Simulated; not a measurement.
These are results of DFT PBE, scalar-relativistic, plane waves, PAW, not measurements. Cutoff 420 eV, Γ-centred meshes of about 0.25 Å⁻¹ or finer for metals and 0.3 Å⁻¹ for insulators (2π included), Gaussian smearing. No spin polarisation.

Temperature and zero-point effects are left out.

Compare these two cells of Li3YIr3Pd, each relaxed at this level.

A.

```
CELL_PARAMETERS angstrom
4.25731 0.00000 0.00000
0.00000 4.25731 0.00000
0.00000 0.00000 6.91513
ATOMIC_POSITIONS crystal
Li 0.50000 0.00000 0.63386
Li 0.00000 0.50000 0.63386
Li 0.50000 0.50000 0.83135
Y 0.00000 0.00000 0.34753
Pd 0.50000 0.50000 0.33718
Ir 0.50000 0.00000 0.04769
Ir 0.00000 0.50000 0.04769
Ir 0.00000 0.00000 0.84317
```

B.

```
CELL_PARAMETERS angstrom
2.82484 1.63092 4.39548
-2.82484 1.63092 4.39548
0.00000 -3.26184 4.39548
ATOMIC_POSITIONS crystal
Li 0.00000 0.00000 0.50000
Li 0.50000 0.00000 0.00000
Li 0.00000 0.50000 0.00000
Y 0.50000 0.50000 0.50000
Pd 0.00000 0.00000 0.00000
Ir 0.50000 0.50000 0.00000
Ir 0.00000 0.50000 0.50000
Ir 0.50000 0.00000 0.50000
```

Problem. Which would you expect to be lower, and how large is the difference?

Solution. B is lower, by 115 meV/atom. A has space group P4mm (No. 99), 15.7 Å³/atom and no gap on its mesh; B has space group R-3m (No. 166), 15.2 Å³/atom and no gap. Counting all near atoms (those within 1.25 times the shortest distance at each site; a plus sign parts nearer from farther groups; a slash parts the counts of unlike sites), A has Li 8+4/4+9, Y 12+2, Pd 12+2, Ir 8+4/13 and B has Li 12, Y 12, Pd 12, Ir 12. The denser one is the lower, and pressure would at first widen the difference. Both come from trial cells of a structure search.

Spin–orbit coupling, which can matter for Ir, is left out. Trial moments fell under 0.15 μB along the way in P4mm and R-3m; another start might hold them. B has imaginary phonons (to 69i cm⁻¹ on its k mesh, which matters in a metal), so it may be a saddle point. A kick in its own cell came back all the same. Other cells relaxed within their symmetry can be saddle points.

Wall time of the runs, where recorded: PBE single point (2 runs, 8 atoms), 24 to 26 s each on one thread; PBE cell relaxation (2 runs, 8 atoms), 23 s to 1.8 min each on one thread; PBE phonon run, 11 min on 3 threads. They ran on Intel Xeon 6975P-C (Granite Rapids). Launch command of the longest: `dft run input.yaml --threads 3 --pin off --max-ram 7680MiB --backend cpu --events-out ev --progress --plain --runs-dir out`. This isn't a like-for-like benchmark. The hosts were shared, and the program was a development build.
